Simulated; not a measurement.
# Settings compared: YbSi₂Os₂

Run with:

```bash
dft run input.yaml --threads 1 --pin off --max-ram 2560MiB --backend cpu --events-out ev --progress --plain --runs-dir out
```

Input:

```yaml
crystal:
  lattice:
    - [0.0, 4.0694084, 0.0]
    - [4.0694084, 0.0, 0.0]
    - [2.0347047, 2.0347047, -4.76417088]
  atoms:
    - { symbol: Si, position: [0.375, 0.375, 0.25] }
    - { symbol: Si, position: [0.625, 0.625, 0.75] }
    - { symbol: Yb, position: [0.0, 0.0, 0.0] }
    - { symbol: Os, position: [0.75, 0.25, 0.5] }
    - { symbol: Os, position: [0.25, 0.75, 0.5] }
kpoints:
  mp_grid: { grid: [5, 5, 5], shift: [0, 0, 0] }
magnetization:
  spin_polarized: true
scf:
  occupations: { method: fermi_dirac, width: 0.0806 }
hamiltonian:
  pseudopotentials: { kind: paw }
  xc: pbe
basis:
  ecutwfc: 420
output:
  forces: true
  stress: true
  eigenvalues: true
```

Origin of the cell: a known structure type with other elements, at an estimated volume, so it need not be a known compound.

Output of this run (shortened):

```
Warning: crystal.lattice misses the space group found at crystal.symmetry.tolerance 1.0e-5 in a digit that the deck types, which is why this is a warning: making the lattice exact moves one o […]
band count auto-derived: 42 (N_el = 64.0; filled up to band 32; 39 by the electrons, moments and atoms)
Pseudopotentials: kind: paw
Pseudopotential: Si, paw, valence charge 4, recommended cutoff 420 eV (normal), Si.paw
Pseudopotential: Yb, paw, valence charge 24, recommended cutoff 420 eV (normal), Yb.paw
Pseudopotential: Os, paw, valence charge 16, recommended cutoff 420 eV (normal), Os.paw
Functional definition: PBE
  exchange = pbe_x(kappa = kappa, mu = beta*pi^2/3)
  correlation = pbe_c(beta = beta)
Crystal: 5 atoms, lattice volume = 78.895 Å³
Basis set: ecut = 420 eV, 1555 PW (Γ), exchange–correlation on 60×60×80 points (8 copies of the dense FFT grid, shifted against one another)
Bands: 42, of which v1, the nominal top of the filled ones, is band 32 counted from 1 (31 counted from 0)
[… 9 lines left out …]
Initial density: superposition of atomic densities (chi_scale 0.1, normalization cell, long waves kept (reshape's long-wave potential 0.01 eV rms))
Functional: x = pbe(κ = 0.804, μ = 0.219515), c = pbe(β = 0.066725)
SCF iter   1: F=—  HF=-37840.053500 eV  Δρ=1.01e-1  dr2=3.60e1  dr2_m=0.00e0  M=0.000 μB ∫|m|=0.000 μB  defer=3
SCF iter   2: F=—  HF=-37847.119395 eV  Δρ=7.42e-2  dr2=1.36e1  dr2_m=0.00e0  M=0.000 μB ∫|m|=0.000 μB  defer=36
SCF iter   3: F=—  HF=-37840.557299 eV  Δρ=5.07e-2  dr2=6.37e0  dr2_m=0.00e0  M=0.000 μB ∫|m|=0.000 μB  defer=51
SCF iter   4: F=—  HF=-37839.365188 eV  Δρ=8.87e-2  dr2=2.76e1  dr2_m=0.00e0  M=0.000 μB ∫|m|=0.000 μB  defer=58  recentre
SCF iter   5: F=—  HF=-37838.716819 eV  Δρ=2.76e-2  dr2=2.19e0  dr2_m=0.00e0  M=0.000 μB ∫|m|=0.000 μB  defer=35
[… 21 lines left out …]
SCF iter  27: F=—  HF=-37838.496795 eV  Δρ=2.50e-5  dr2=6.19e-7  dr2_m=0.00e0  M=0.000 μB ∫|m|=0.000 μB  defer=50
SCF iter  28: F=—  HF=-37838.496795 eV  Δρ=3.05e-5  dr2=1.65e-6  dr2_m=0.00e0  M=0.000 μB ∫|m|=0.000 μB  defer=50
SCF iter  29: F=—  HF=-37838.496797 eV  Δρ=1.71e-4  dr2=9.54e-5  dr2_m=0.00e0  M=0.000 μB ∫|m|=0.000 μB  defer=50  recentre
SCF iter  30: F=—  HF=-37838.496794 eV  Δρ=1.43e-5  dr2=6.12e-7  dr2_m=0.00e0  M=0.000 μB ∫|m|=0.000 μB  defer=50
SCF iter  31: F=-37838.496794 eV  HF=-37838.496794 eV  Δρ=4.72e-6  dr2=7.15e-8  dr2_m=0.00e0  M=0.000 μB ∫|m|=0.000 μB
SCF 1 converged in 31 iterations: F = -37838.496794 eV  dr2 = 7.15e-8
SCF converged after 31 iterations
Magnetization: 0.0000 μB (32.0000 up, 32.0000 down)
Absolute magnetization: 0.0000 μB (∫|ρ↑−ρ↓|)
Spin contamination: 0.0000 ħ² per cell (⟨S²⟩ above its minimum at these occupations)
Per-site moments (μB) at R_I (Å): [(0.0, 0.972539), (0.0, 0.972539), (0.0, 1.284633), (0.0, 0.972539), (0.0, 0.972539)]
Free energy (F): -37838.496794 eV
Harris-Foulkes:  -37838.496794 eV  (|F-HF|=9.69e-8)
Internal energy: -37838.365910 eV  (E = F + TS)
E sigma→0 (E₀):  -37838.431352 eV
Entropy (-TS):   -0.130884 eV (-26.177 meV/atom)
Fermi energy:    17.447818 eV
--- Per-component energies (eV) ---
  E_band       = -113.215352
  E_kinetic    = 1586.605248
  E_local      = -8281.455370  (includes V_loc(G=0)·N_el)
  E_nonlocal   = 582.050263
  E_hartree    = 3586.790591
  E_xc         = -818.236351
  E_vxc        = -879.689583  (∫ρ·V_xc dr)
  E_paw        = -26395.326018  (= ΣΔE_a)
  E_vpaw       = -294.331981  (= ΣTr[D̂ρ^β])
  E_aug_tail   = -0.000087  (compensation charges beyond the density's cutoff)
  E_ewald      = -8098.794185
  E_smearing   = -0.130884  (= −TS)
  Σ components = -37838.496794   (vs F -37838.496794, Δ=0.00e0)
--- Forces (eV/Å), atoms counted from 1 ---
  atom   1  Si    -0.000000    -0.000000     0.153043
  atom   2  Si     0.000000     0.000000    -0.153043
  atom   3  Yb    -0.000000    -0.000000     0.000000
  atom   4  Os    -0.000000     0.000000    -0.000000
  atom   5  Os     0.000000    -0.000000     0.000000
  max |Σ_I F_I| component: 2.78e-17 eV/Å
--- Stress (GPa, compression-positive) ---
       13.066220      -0.000000       0.000000
       -0.000000      13.066220       0.000000
        0.000000       0.000000      12.464645
  P = ⅓ Tr σ = 12.8657 GPa (128.657 kbar)
```

The same input was run again with these changes:

1. `scf.mixing.algorithm` default → broyden; `scf.mixing.beta` default → 0.9; `scf.mixing.ndim` default → 16; `magnetization` { spin_polarized: true } → { spin_polarized: true } (starts: random); typed moments: Si1 -2, Si2 4, Yb3 -0.5, Os4 4, Os5 -4
2. `scf.occupations.width` 0.0806 → default; `scf.occupations.method` fermi_dirac → tetrahedron
3. `scf.convergence.dr2_threshold` default → 1.0e-11; `scf.occupations.method` fermi_dirac → gaussian; `scf.occupations.width` 0.0806 → 0.001; `kpoints.mp_grid.shift` [0, 0, 0] → [0.5, 0.5, 0.5]
4. `basis.ecutwfc` 420 → "29.4 Ry"; `scf.occupations.width` 0.0806 → 0.025

| run | end | SCF iterations | P (GPa) | max force component (eV/Å) | moment (μB) | ΔE(σ→0) (meV/atom) |
| --- | --- | --- | --- | --- | --- | --- |
| base | converged | 31 | 12.87 | 0.153 | 0.00 | 0 |
| 1 | converged | 21 | 12.87 | 0.153 | 0.00 | 0.00 |
| 2 | converged | 41 | 12.80 | 0.031 | 0.00 | -3.83 |
| 3 | converged | 47 | 12.50 | 0.391 | 0.10 | -6.09 |
| 4 | converged | 38 | 12.85 | 0.081 | 0.00 | -0.81 |

Energies are compared only where functional, datasets, charge and starting cell are the same.

Caveats of the base run: f shells without a U or exact exchange are poorly placed; no moments, though an odd count or open d shells may carry them; no spin-orbit coupling, though heavy elements are present; spin is on but no moment was typed; the k mesh is coarse if the cell is a metal.

Run 1: a starting moment was lost; typed moments were cut to what the open shells hold.
Run 2: forces and stress under tetrahedra may miss the slope of the energy.
Run 3: the k mesh keeps only part of the crystal's symmetry.
Run 4: the cutoff lies below the datasets' advice.

The base run took 18 s on 1 thread of AMD EPYC 7R43 64-Core Processor (Zen 3), on a shared host, peak memory 0.47 GiB, from the program's own first density.
